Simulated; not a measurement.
Level of theory: DFT PBE, scalar-relativistic, plane waves, PAW. All cells share a 420 eV cutoff and Γ-centred k meshes spaced at most about 0.3 Å⁻¹ (2π included). No spin polarisation.

All energies are static (0 K, no zero-point motion).

Two relaxed structures of Mg2BeS3:

A.

```
Mg Be S
1.0
    -1.89319    5.75025    2.74714
     1.89319   -5.75025    2.74714
     1.89319    5.75025   -2.74714
Mg Be S
2 1 3
Direct
  0.33661 0.99832 0.33829
  0.66004 0.99832 0.66171
  0.99394 0.99394 0.00000
  0.92940 0.77727 0.15214
  0.62513 0.77727 0.84786
  0.20488 0.70488 0.50000
```

B.

```
Mg Be S
1.0
     3.66472    0.00000    0.00000
    -1.83236    3.17374    0.00000
     0.00000    0.00000   17.96065
Mg Be S
4 2 6
Direct
  0.33333 0.66667 0.58913
  0.00000 0.00000 0.26031
  0.66667 0.33333 0.08913
  0.00000 0.00000 0.76031
  0.66667 0.33333 0.43857
  0.33333 0.66667 0.93857
  0.66667 0.33333 0.32816
  0.00000 0.00000 0.48584
  0.33333 0.66667 0.16200
  0.33333 0.66667 0.82816
  0.00000 0.00000 0.98584
  0.66667 0.33333 0.66200
```

Problem. Which is lower in energy, and by how much?

Solution. A is lower, by 72 meV/atom. A has Mg and Be ordered on zinc blende sites, space group Imm2 (No. 44), 19.9 Å³/atom and a gap of 3.37 eV on its mesh; B has space group P6_3mc (No. 186), 17.4 Å³/atom and a gap of 2.37 eV. Counting S atoms around Be and Mg (those within 1.25 times the shortest such distance or 1.15 times the sum of covalent radii, 1.27 where that leaves under three; a plus sign parts nearer from farther groups), A has Mg 4, Be 4 and B has Mg 3+3, Be 1+3. The lower one is the more open, so pressure narrows the difference. In A, around Mg lie 4 S at 2.44–2.46 Å; Be is surrounded by 4 S at 2.12–2.22 Å; S on a site of symmetry m is surrounded by 1 Be at 2.12 Å and 3 Mg at 2.44–2.46 Å; 1 more site not described. In B, Mg on its first site is surrounded by 3 S at 2.49 Å and 3 S at 2.81 Å; Be is surrounded by 1 S at 1.98 Å and 3 S at 2.28 Å; around S on its first site lie 1 Be at 1.98 Å and 3 Mg at 2.44 Å; 3 more sites not described. Both come from invented guesses. The lowest form computed isn't among them: it has Mg and Be ordered on wurtzite sites, space group Cmc2_1 (No. 36), 19.8 Å³/atom and lies 28 meV/atom below the best shown.

Kohn–Sham gaps at this level usually fall short of measured ones. Cells relaxed within their symmetry can be saddle points. Some structure types and database cells were kept out of the candidates from the start, so a known form may be missing.
